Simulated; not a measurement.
# Rb$_{2}$PdI$_{2}$Cl$_{4}$: reading a single point

```yaml
crystal:
  lattice:
    - [-3.99305, 3.99305, 4.40698]
    - [3.99305, -3.99305, 4.40698]
    - [3.99305, 3.99305, -4.40698]
  atoms:
    - { symbol: I, position: [0.34743, 0.34743, 0.00000] }
    - { symbol: I, position: [0.65257, 0.65257, 0.00000] }
    - { symbol: Cl, position: [0.19970, 0.19970, 0.39940] }
    - { symbol: Cl, position: [0.19970, 0.80030, 0.00000] }
    - { symbol: Cl, position: [0.80030, 0.80030, 0.60060] }
    - { symbol: Cl, position: [0.80030, 0.19970, 0.00000] }
    - { symbol: Rb, position: [0.75000, 0.25000, 0.50000] }
    - { symbol: Rb, position: [0.25000, 0.75000, 0.50000] }
    - { symbol: Pd, position: [0.00000, 0.00000, 0.00000] }
```

The numbers come from plane-wave PAW DFT: r2SCAN, no spin polarisation, 500 eV, 5×5×5 Γ-centred k points, fermi-dirac occupations (width 0.0877 eV). Nothing was relaxed.

Charges: Bader charges in e: Rb +0.89, Pd +0.67, I -0.07, Cl -0.57. In the mean Rb gives up most and Cl takes most.
Electronic structure: The gap is 1.31 eV, indirect (the least direct gap found is 1.48 eV). A semilocal functional usually gives too small a gap.
Forces: The largest is on I2 (and as large on other atoms): 1.02 eV/Å, components (0.00, 0.00, 1.02). It makes 180° with the line to a nearest neighbour, I1 at 2.69 Å, pointing away from it.
Formation energy: -1.24 eV an atom against the elements' usual phases (free molecules for gases, crystals otherwise, with no correction for O₂ or N₂), so it is bound against them; other compounds may still compete. Relaxing would lower it.
Stress: The pressure is 2.0 GPa (compression positive), so with the atoms held at these fractions the cell would first expand; the forces are large, so a full relaxation may end otherwise.

Origin: a known structure type with other elements, at an estimated volume, so it need not be a known compound. Caveats: no spin-orbit coupling, which can shift this gap by tenths of an eV.

The run behind this (9 atoms in its input) needed 2.7 min of wall time on one thread (processor not recorded). The program was a development build.
